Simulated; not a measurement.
# TlGaSe2 (ordering on rocksalt) by several functionals

All numbers come from an electronic-structure code. These are computed values for a non-magnetic cell that may be hypothetical; none is a measurement.

TlGaSe2 as one 4-atom ordering (R-3m) on the rocksalt lattice, relaxed with r2SCAN. It is trigonal, R-3m (No. 166); a = 3.829 Å, c = 23.089 Å in the conventional setting, 24.44 Å³ an atom. Tl has 6 Se at 3.28 Å; Ga has 6 Se at 2.63 Å; Se has 3 Ga at 2.63 Å and 3 Tl at 3.28 Å.

```cif
data_structure
_symmetry_space_group_name_H-M 'R-3m:H'
_symmetry_Int_Tables_number 166
_cell_length_a 3.8294
_cell_length_b 3.8294
_cell_length_c 23.0894
_cell_angle_alpha 90.000
_cell_angle_beta 90.000
_cell_angle_gamma 120.000
_cell_volume 293.23
loop_
_atom_site_label
_atom_site_type_symbol
_atom_site_symmetry_multiplicity
_atom_site_Wyckoff_symbol
_atom_site_fract_x
_atom_site_fract_y
_atom_site_fract_z
_atom_site_occupancy
Tl1 Tl 3 a 0.00000 0.00000 0.00000 1
Ga1 Ga 3 b 0.33333 0.66667 0.16667 1
Se1 Se 6 c 0.00000 0.00000 0.22817 1
```

Gaps on the r2SCAN cell, each the least over its mesh and the special points:

| level | k mesh | gap (eV) | kind | edges | least direct gap (eV) | rough cost |
| --- | --- | --- | --- | --- | --- | --- |
| LDA | 8×8×8 | none (overlap 0.58) | – | – | – | 28 core-seconds |
| PBE | 8×8×8 | none (overlap 0.48) | – | – | – | 40 core-seconds |
| PBE+SOC | 8×8×8 | none (overlap 0.54) | – | – | – | 3 core-minutes |
| r2SCAN | 8×8×8 | none (overlap 0.22) | – | – | – | 70 core-seconds |

All runs use a smearing of 0.02 eV.
Wave cutoffs: 420 eV, 500 eV (r2SCAN).
Costs come from shared machines and give only the order; PBE's includes the band path. The runs had 2 threads of Arm Neoverse N1 (shared host).

With r2SCAN the bands overlap by 0.22 eV (counted from 1, band 29 peaks at T and band 30 bottoms out at L): no gap. With PBE+SOC the bands overlap by 0.54 eV (counted from 1, band 58 peaks at T and band 59 bottoms out at L): no gap.

No level opens a gap, but no hybrid is among them, and semilocal functionals can close a real gap.

Only the levels marked +SOC include spin-orbit coupling.

Where bands overlap the cell is a metal at that level, and these k meshes limit energies, forces and stress.
